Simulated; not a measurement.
## Band structure of AsP

```xyz
2
Lattice="0.0000 2.6068 2.6068 2.6068 0.0000 2.6068 2.6068 2.6068 0.0000" Properties=species:S:1:pos:R:3 pbc="T T T"
As    0.0000    0.0000    0.0000
P     2.6068    2.6068    2.6068
```

Atom numbers follow the list: As1, P2.

Conventional cell: a = 5.214 Å, b = 5.214 Å, c = 5.214 Å, α = 90.00°, β = 90.00°, γ = 90.00°. Around As (atom 1) lie 6 P at 2.61 Å. P (atom 2) is surrounded by 6 As at 2.61 Å.

The cell was built from the rocksalt type and relaxed in the same program, and has space group Fm-3m; it needn't be a known or the stable phase.

The calculation used an electronic-structure code, DFT, PBE, all-electron LAPW, Dirac equation with spin-orbit coupling.

Settings: a Γ-centred 12×12×12 k mesh, Fermi–Dirac smearing of 0.08 eV, basis error target 0.5 meV/atom, no spin polarisation.

Points in fractions of the reciprocal vectors of this cell: Γ (0, 0, 0), X (0.5, 0, 0.5), U (0.625, 0.25, 0.625), K (0.375, 0.375, 0.75), L (0.5, 0.5, 0.5), W (0.5, 0.25, 0.75). The path joins them by straight lines in the order Γ–X–U–K–Γ–L–W–X; legs that retrace an earlier one aren't tabulated. Energies are in eV from the Fermi level.

(1) List the levels at U between -5 and 4.5 eV.

(2) List the levels at X between -5 and 4.5 eV.

(3) List the levels at L between -5 and 4.5 eV.

(4) What is the band gap?

## Answers

(1) -3.94 (×2), -3.28 (×2), 3.71 (×2), 4.46 (×2).

(2) -4.66 (×2), -4.55 (×2), 2.01 (×2).

(3) -1.06 (×2), -1.03 (×2), -0.96 (×2), -0.75 (×2), 0.65 (×2), 0.77 (×2).

(4) none: bands cross the Fermi level, a metal.

Time and hardware: the run behind this (2 atoms in its input) took 64 s of wall time on one thread (processor not recorded). The program was a development build.
